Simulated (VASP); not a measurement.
Wanted: the native input for a VASP 6.6.1 run.

```
Task                   : single point
Functional             : PBE
Potentials or basis    : VASP PAW PBE potentials, release 64 (Ge_d, Pt)
Cutoff                 : 520 eV
k mesh                 : 12 × 12 × 12
Occupations            : gaussian, width 0.1 eV
Spin                   : no spin polarisation
Dipole correction      : no
Further INCAR settings : ALGO = Normal; EDIFF = 1e-07; NBANDS = 24
```

The structure of GePt2 lies in POSCAR:

```
GePt2
1.0
    0.0000000000      2.9436064048      2.9436064048
    2.9436064048      0.0000000000      2.9436064048
    2.9436064048      2.9436064048      0.0000000000
Ge Pt
1 2
Direct
    0.0000000000      0.0000000000      0.0000000000
    0.2500000000      0.2500000000      0.2500000000
    0.7500000000      0.7500000000      0.7500000000
```

The cell was built by a generator and needn't be a form met in nature.

One way to write it, as run:

INCAR

```
PREC = Accurate ; ENCUT = 520
EDIFF = 1E-7 ; ISMEAR = 0
SIGMA = 0.1 ; LREAL = False
LASPH = True ; NELM = 100
ALGO = Normal ; ISIF = 2
LWAVE = False ; LCHARG = False
GGA = PE ; NBANDS = 24
```

KPOINTS

```
regular mesh
0
Gamma
  12 12 12
```

Potentials or basis: VASP PAW PBE potentials, release 64 (Ge_d, Pt).

Command:

```console
$ cat potpaw_PBE.64/Ge_d/POTCAR potpaw_PBE.64/Pt/POTCAR > POTCAR
$ mpirun -np 1 vasp_std > vasp.out
```

Results of the run:

| Quantity | Value |
| --- | --- |
| Pressure | 0.0 GPa |
| Band gap on the k mesh | none (metal or under the smearing width) |

It took 44 s on 1 thread of Intel(R) Xeon(R) Platinum 8488C (Sapphire Rapids) (shared host), peak memory 0.22 GiB.
